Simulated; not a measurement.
**ThGa2 (AlB2-type structure)**

Computed with an electronic-structure code (plane waves, PAW, 420 eV cutoff): LDA, scalar-relativistic, no spin polarisation, 8×8×8 k-mesh, Gaussian smearing of 0.05 eV. The datasets are the program's generated set soft_2.

```
CELL_PARAMETERS angstrom
4.18214 0.00000 0.00000
-2.09107 3.62184 0.00000
0.00000 0.00000 4.16823
ATOMIC_POSITIONS crystal
Th 0.00000 0.00000 0.00000
Ga 0.33333 0.66667 0.50000
Ga 0.66667 0.33333 0.50000
```

The start was a prototype's sites filled with these elements; the Crystallography Open Database holds the compound in this structure.

The run above is the reference. The same cell was run again with other input settings; several of them aren't fit for production, so the rows show the settings' effect and aren't properties of the material.

| keys changed | outcome | ΔE (meV/atom) | P (GPa) | gap on the mesh (eV) | cell moment (μB) | largest force component (eV/Å) | SCF iterations | rough core-seconds | new warnings |
| --- | --- | --- | --- | --- | --- | --- | --- | --- | --- |
| none (reference) | converged | 0.0 | 0.0 | metal | – | 0.000 | – | – | – |
| kpoints.mp_grid.grid: [8, 8, 8] → [12, 12, 12]; hamiltonian.hubbard: {"sites": [{"species": "Th", "l": "f", "u_eff": 3.0}], "double_counting": "fll"} | converged | – | 1.1 | metal | – | 0.000 | 8 | 30 | filled band counts differ across k points |
| scf.eigensolver.kind: "davidson" | converged | 0.0 | 0.0 | metal | – | 0.000 | 7 | 11 | – |
| scf.initial_density.chi_scale: 0.3 | converged | 0.0 | 0.0 | metal | – | 0.000 | 8 | 9 | – |

These changes also left energy (to 0.1 meV/atom), pressure, gap, moment and forces as in the reference: scf.convergence.dr2_threshold: 0.0001 | scf.occupations.method: "gaussian" → "methfessel_paxton"; scf.occupations.width: 0.05 → 0.005.

ΔE is the energy with the smearing extrapolated to zero. It is left out where the change alters the Hamiltonian or the spin treatment. The varied runs start from atomic densities (corrected by the program's trained start where that serves), with the default search for lower states unless a row changes it.

(1) What happens with these changes: basis.ecutwfc: 420 → "22.0 Ry"; hamiltonian.hubbard: {"sites": [{"species": "Th", "l": "f", "u_eff": 5.0}], "double_counting": "amf"}; basis.xc_grid: 3?

Answer:

(1) outcome converged, P (GPa) -0.2, gap on the mesh (eV) metal, largest force component (eV/Å) 0.000, SCF iterations 7, rough core-seconds 11, new warnings cutoff below recommended; filled band counts differ across k points.

Changing scf.eigensolver.kind only steers the path to self-consistency, so the energy stays within 0.5 meV/atom.

Changing scf.initial_density.chi_scale only steers the path to self-consistency, so the energy stays within 0.5 meV/atom.

Of the reference: Scalar-relativistic only: spin–orbit splittings of the heavy atoms' levels are missing. The relaxed cell is 5 % smaller in volume than the cell of this structure in the Crystallography Open Database (22.17 Å³/atom, 1983).

Hardware for the timed runs behind this: 4 threads of Arm Neoverse N1. The hosts were shared, and the program was a development build.
